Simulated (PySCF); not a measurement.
Molecule: CNH, in a box.

```
C N H
1.0
    10.00000    0.00000    0.00000
     0.00000   12.00000    0.00000
     0.00000    0.00000   10.00000
C N H
1 1 1
Direct
  0.50046 0.49870 0.50255
  0.52622 0.58915 0.52863
  0.47638 0.41435 0.47817
```

Program: PySCF 2.14.0. Alike in all runs: task atomic charges; potentials or basis cc-pvdz (all-electron); no spin polarisation; cell as given; k mesh 1 × 1 × 1; smearing fixed.

Order these runs on this cell by their band gap on the k mesh, lowest first.
A. level SVWN5; three-centre integrals read from an earlier run's file
B. level M06-2X+D3; three-centre integrals read from an earlier run's file; three-body dispersion term no; exxdiv ewald
C. level TPSS+D3; three-centre integrals read from an earlier run's file; three-body dispersion term no
D. level PBE

A (8.21 eV), D (8.39 eV), C (8.62 eV), B (13.70 eV).

Caveats: this is a molecule in a periodic box at the Γ point, so its band gap is the HOMO-LUMO gap; the basis of atomic orbitals isn't converged, which shifts pressures, moduli and gaps.

Timing: 4 timed runs behind this (inputs of 3 atoms) took 5.8 to 11 s of wall time each, on 2 threads of Intel Xeon at 2.5 GHz (Skylake/Cascade Lake). The hosts were shared with other jobs.
